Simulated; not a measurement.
**LaSi2Ru3: relaxation**

The command:

```bash
dft run input.yaml --threads 2 --pin off --max-ram 3584MiB --backend cpu --events-out ev --progress --plain --runs-dir out
```

The input file (plane waves):

```yaml
crystal:
  lattice:
    - [3.032247, 5.252003, 0.0]
    - [-3.032247, 5.252003, 0.0]
    - [0.0, 0.0, 3.252429]
  atoms:
    - { symbol: Si, position: [0.3333, 0.3334, 0.0] }
    - { symbol: Si, position: [0.6666, 0.6667, 0.0] }
    - { symbol: Ru, position: [0.5, 0.5, 0.5] }
    - { symbol: Ru, position: [0.5, 0.0, 0.5] }
    - { symbol: Ru, position: [0.0, 0.5, 0.5] }
    - { symbol: La, position: [0.0, 0.0, 0.0] }
  symmetry: { tolerance: 0.0003 }
kpoints:
  mp_grid: { grid: [6, 6, 8], shift: [0, 0, 0] }
magnetization:
  spin_polarized: false
scf:
  occupations: { method: fermi_dirac, width: 0.0242 }
  lower_state_search: "off"
hamiltonian:
  pseudopotentials: { kind: paw }
  xc: pbe
basis:
  ecutwfc: 420
  fft_grid_basis: typed
relax:
  max_steps: 80
  cell: { p_target: 0.0 }
output:
  forces: true
  stress: true
  eigenvalues: true
  bader: true
  populations: true
  elf: true
  write_potential: true
  volumetric_format: npy
  dos:
    e_range: [-12, 8]
    de: 0.05
    projected: { site_lists: { La: [La], Ru: [Ru], Si: [Si] } }
  write_density: true
checkpoint:
  read: saved_state
```

Origin of the cell: a known structure type with other elements, at an estimated volume, so it need not be a known compound.

The saved state is a converged single point of the same cell.

Steps («new basis» is an SCF on plane waves selected anew at the same cell):

| step | ΔF (meV/atom) | max force component (eV/Å) | P (GPa) | volume (Å³) | SCF iterations | step was |
| --- | --- | --- | --- | --- | --- | --- |
| 1 | 0.0 | 0.000 | -2.64 | 103.59 | 6 | accepted |
| 2 | -10.8 | 0.000 | 2.71 | 99.97 | 6 | accepted |
| 3 | -13.7 | 0.000 | 1.63 | 100.53 | 6 | accepted |
| 4 | -20.8 | 0.000 | -0.44 | 101.56 | 7 | accepted |
| 5 | -19.7 | 0.000 | -0.89 | 101.40 | 7 | rejected |
| 6 | -22.3 | 0.000 | 0.02 | 101.14 | 9 | accepted |
| 7 | -22.4 | 0.000 | 0.01 | 101.11 | 6 | accepted |
| 8 | -22.4 | 0.000 | 0.01 | 101.10 | 6 | accepted |
| 9 | -23.0 | 0.000 | 0.11 | 101.10 | 6 | new basis |
| 10 | -23.1 | 0.000 | -0.12 | 101.20 | 6 | accepted |
| 11 | -23.0 | 0.000 | 0.33 | 100.92 | 6 | rejected |
| 12 | -23.1 | 0.000 | 0.00 | 101.13 | 8 | accepted |
| 13 | -23.1 | 0.000 | 0.00 | 101.13 | 8 | new basis |

Step 1, with forces in eV/Å:

```xyz
6
Lattice="3.032 5.252 0.000 -3.032 5.252 0.000 0.000 0.000 3.252" Properties=species:S:1:pos:R:3:forces:R:3 pbc="T T T" step=1
Si    0.000    3.501    0.000    0.000    0.000    0.000
Si    0.000    7.003    0.000    0.000    0.000    0.000
Ru    0.000    5.252    1.626    0.000    0.000    0.000
Ru    1.516    2.626    1.626    0.000    0.000    0.000
Ru   -1.516    2.626    1.626    0.000    0.000    0.000
La    0.000    0.000    0.000    0.000    0.000    0.000
```

Step 2, with forces in eV/Å:

```xyz
6
Lattice="2.937 5.087 0.000 -2.937 5.087 0.000 0.000 0.000 3.345" Properties=species:S:1:pos:R:3:forces:R:3 pbc="T T T" step=2
Si    0.000    3.392    0.000    0.000    0.000    0.000
Si    0.000    6.783    0.000    0.000    0.000    0.000
Ru    0.000    5.087    1.673    0.000    0.000    0.000
Ru    1.469    2.544    1.673    0.000    0.000    0.000
Ru   -1.469    2.544    1.673    0.000    0.000    0.000
La    0.000    0.000    0.000    0.000    0.000    0.000
```

Step 3, with forces in eV/Å:

```xyz
6
Lattice="2.932 5.079 0.000 -2.932 5.079 0.000 0.000 0.000 3.375" Properties=species:S:1:pos:R:3:forces:R:3 pbc="T T T" step=3
Si    0.000    3.386    0.000    0.000    0.000    0.000
Si    0.000    6.772    0.000    0.000    0.000    0.000
Ru    0.000    5.079    1.688    0.000    0.000    0.000
Ru    1.466    2.539    1.688    0.000    0.000    0.000
Ru   -1.466    2.539    1.688    0.000    0.000    0.000
La    0.000    0.000    0.000    0.000    0.000    0.000
```

Step 4, with forces in eV/Å:

```xyz
6
Lattice="2.880 4.989 0.000 -2.880 4.989 0.000 0.000 0.000 3.534" Properties=species:S:1:pos:R:3:forces:R:3 pbc="T T T" step=4
Si    0.000    3.326    0.000    0.000    0.000    0.000
Si    0.000    6.651    0.000    0.000    0.000    0.000
Ru    0.000    4.989    1.767    0.000    0.000    0.000
Ru    1.440    2.494    1.767    0.000    0.000    0.000
Ru   -1.440    2.494    1.767    0.000    0.000    0.000
La    0.000    0.000    0.000    0.000    0.000    0.000
```

Step 9, with forces in eV/Å:

```xyz
6
Lattice="2.846 4.930 0.000 -2.846 4.930 0.000 0.000 0.000 3.603" Properties=species:S:1:pos:R:3:forces:R:3 pbc="T T T" step=9
Si    0.000    3.287    0.000    0.000    0.000    0.000
Si    0.000    6.573    0.000    0.000    0.000    0.000
Ru    0.000    4.930    1.801    0.000    0.000    0.000
Ru    1.423    2.465    1.801    0.000    0.000    0.000
Ru   -1.423    2.465    1.801    0.000    0.000    0.000
La    0.000    0.000    0.000    0.000    0.000    0.000
```

Step 10, with forces in eV/Å:

```xyz
6
Lattice="2.839 4.917 0.000 -2.839 4.917 0.000 0.000 0.000 3.625" Properties=species:S:1:pos:R:3:forces:R:3 pbc="T T T" step=10
Si    0.000    3.278    0.000    0.000    0.000    0.000
Si    0.000    6.556    0.000    0.000    0.000    0.000
Ru    0.000    4.917    1.812    0.000    0.000    0.000
Ru    1.419    2.459    1.812    0.000    0.000    0.000
Ru   -1.419    2.459    1.812    0.000    0.000    0.000
La    0.000    0.000    0.000    0.000    0.000    0.000
```

Step 13, with forces in eV/Å:

```xyz
6
Lattice="2.838 4.915 0.000 -2.838 4.915 0.000 0.000 0.000 3.626" Properties=species:S:1:pos:R:3:forces:R:3 pbc="T T T" step=13
Si    0.000    3.277    0.000    0.000    0.000    0.000
Si    0.000    6.553    0.000    0.000    0.000    0.000
Ru    0.000    4.915    1.813    0.000    0.000    0.000
Ru    1.419    2.457    1.813    0.000    0.000    0.000
Ru   -1.419    2.457    1.813    0.000    0.000    0.000
La    0.000    0.000    0.000    0.000    0.000    0.000
```

- Free energy lowered by: 23.1 meV/atom
- Volume change: -2.37 %
- Final pressure: 0.00 GPa
- Relaxation steps listed: 13
- Formation energy (elements under the same functional, gases as molecules, uncorrected): -0.628 eV/atom

Caveats: no moments, though an odd count or open d shells may carry them; no spin-orbit coupling, though heavy elements are present; the relaxation held the start's symmetry, so the end may be a saddle point.

It ran for 110 s on 2 threads of Arm Neoverse V1, on a shared host, peak memory 0.51 GiB, from a saved density.
